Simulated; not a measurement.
Theory: DFT PBE, scalar-relativistic, plane waves, PAW. Cutoff 420 eV, Γ-centred meshes of about 0.25 Å⁻¹ or finer for metals and 0.3 Å⁻¹ for insulators (2π included), Gaussian smearing. No spin polarisation.

Temperature and zero-point effects are left out.

Compare these two cells of Mg₅SnN₂, each relaxed at this level.

A. Space group Cmcm (No. 63), orthorhombic, a = 3.569 Å, b = 11.367 Å, c = 15.369 Å. Mg on a site of symmetry m has 2 N at 2.05–2.06 Å, 1 Mg at 2.62 Å, 1 Sn at 2.91 Å and 4 Mg at 3.05–3.22 Å; around Mg on a second site of symmetry m lie 2 N at 2.05 Å, 1 N at 2.18 Å, 2 Mg at 2.75 Å, 1 Mg at 3.05 Å, 2 Mg at 3.22 Å, 1 Sn at 3.34 Å and 6 Mg at 3.51–3.57 Å; around Mg on a site of symmetry m2m lie 3 Sn at 3.06–3.19 Å, 2 Mg at 3.14 Å, 2 N at 3.50 Å and 6 Mg at 3.51–3.57 Å; Sn is surrounded by 7 Mg at 2.91–3.34 Å and 2 Sn at 3.57 Å; N is surrounded by 5 Mg at 2.05–2.18 Å, 3 N at 3.17–3.22 Å and 1 Mg at 3.50 Å.

B. Space group Pmm2 (No. 25), orthorhombic, a = 3.500 Å, b = 4.194 Å, c = 9.905 Å. Mg on its first site is surrounded by 2 N at 2.07 Å, 2 Sn at 2.98 Å, 4 Mg at 3.08 Å and 4 Mg at 3.50–3.65 Å; Mg on its second site has 2 N at 2.06 Å, 4 Mg at 3.08 Å, 1 Sn at 3.18 Å and 8 Mg at 3.34–3.65 Å; around Mg on its third site lie 3 N at 2.11–2.12 Å, 2 Mg at 2.75 Å and 4 Mg at 3.08 Å; around Sn lie 7 Mg at 2.98–3.18 Å and 2 Sn at 3.50 Å; N on its first site is surrounded by 5 Mg at 2.06–2.12 Å; 3 more sites not described.

Question: Which is lower in energy, and by how much?

Answer: B is lower, by 10 meV/atom. A has space group Cmcm (No. 63), 19.5 Å³/atom and no gap on its mesh; B has space group Pmm2 (No. 25), 18.2 Å³/atom and no gap. The denser one is the lower, and pressure would at first widen the difference. Both come from trial cells of a structure search, whose lowest cell (P3m1, 17.6 Å³/atom) lies 10 meV/atom below the lower of the two.

For metals, differences of a few meV/atom aren't resolved. With atoms moved at random, B went lower on a coarse mesh, which no converged run confirmed. Other cells relaxed within their symmetry can be saddle points. Some types were kept out of the candidates beforehand, so the set may lack a known form.

Time and hardware: 3 of the runs behind this (PBE cell relaxation; inputs of 8 to 16 atoms) took 63 s to 13 min of wall time each, on 1 to 4 threads of Arm Neoverse V2. Launch command of the longest: `dft run input.yaml --threads 1 --pin off --max-ram 2560MiB --backend cpu --events-out ev --progress --plain --runs-dir out`. The hosts were shared, so the times are rough. The program was a development build.
